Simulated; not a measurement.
**Gd3InN: N vacancy**

All numbers are calculated (PBEsol, collinear spin, no spin-orbit coupling; PAW set soft_2, 420 eV, k-mesh 3×3×3), not measured.

The relaxed host crystal (no gap at this level of theory):

```
Gd In N
1.0
     4.81493    0.00000    0.00000
     0.00000    4.81493    0.00000
     0.00000    0.00000    4.81493
Gd In N
3 1 1
Cartesian
  0.0000 2.4075 2.4075
  2.4075 0.0000 2.4075
  2.4075 2.4075 0.0000
  0.0000 0.0000 0.0000
  2.4075 2.4075 2.4075
```

Supercell of 20 atoms, rows of the matrix [[-1,1,1],[1,-1,1],[1,1,-1]] times the cell vectors; N vacancy at (0.500, 0.500, 0.500) in fractions of the cell above. Atoms are relaxed at the host's cell, from a start shaken by 0.03 Å near the defect. The cell loses 1 of its 4 N, so this is a heavily defective crystal.

Q: How does the lattice relax around the defect?

A: Distances from the empty N site (Å), by shell of the perfect crystal:

| shell | perfect crystal | relaxed, charge 0 |
| --- | --- | --- |
| 6 Gd | 2.41 | 2.46 |

```csv
charge,moment of the cell (μB),gap of the cell on the mesh (eV)
0,87.25,0.00
```

At charge 0 the unpaired electrons sit on atoms with moments (μB): 12 Gd of 6.88.

Formation energy of the neutral defect: 4.20 eV, taking atoms from and to the elements' standard states (no corrections for gases), so it belongs to those chemical potentials alone.

Relaxed cell at charge 0:

```
Gd3InN V_N charge 0
1.0
    -4.8149    4.8149    4.8149
     4.8149   -4.8149    4.8149
     4.8149    4.8149   -4.8149
Gd In N
12 4 3
Direct
  0.5003 0.7565 0.7558
  0.0000 0.2507 0.7504
  0.0004 0.7511 0.2504
  0.4999 0.2455 0.2450
  0.7556 0.5009 0.7559
  0.2502 0.0009 0.7503
  0.2449 0.5009 0.2451
  0.7501 0.0008 0.2504
  0.7555 0.7560 0.5002
  0.2447 0.2457 0.5006
  0.2502 0.7507 0.0002
  0.7502 0.2510 0.0006
  0.0001 0.5008 0.5004
  0.5002 0.0009 0.5004
  0.5001 0.5008 0.0003
  0.0001 0.0008 0.0004
  0.0001 0.0007 0.5003
  0.0002 0.5008 0.0003
  0.5002 0.0010 0.0006
```

Caveats: Gd without a U keeps its half-filled shell, but its 4f levels lie too near the Fermi level; open f or d shells may hold a state above the lowest; small supercell, so energies and levels can be off by tenths of an eV; one random start near the defect, so other minima are possible.

Wall-clock times, where recorded: PBEsol cell relaxation (5 atoms), 14 s; PBEsol single point (20 atoms), 17 s; PBEsol relaxation (19 atoms), 5 min. They ran on 8 threads of Arm Neoverse V2. Launch command: `dft run input.yaml --threads 8 --pin off --max-ram 14336MiB --backend cpu --events-out ev --progress --plain --runs-dir out`. Each time covers all that its run computed. The machines were shared, so the times are rough. The program was a development build.
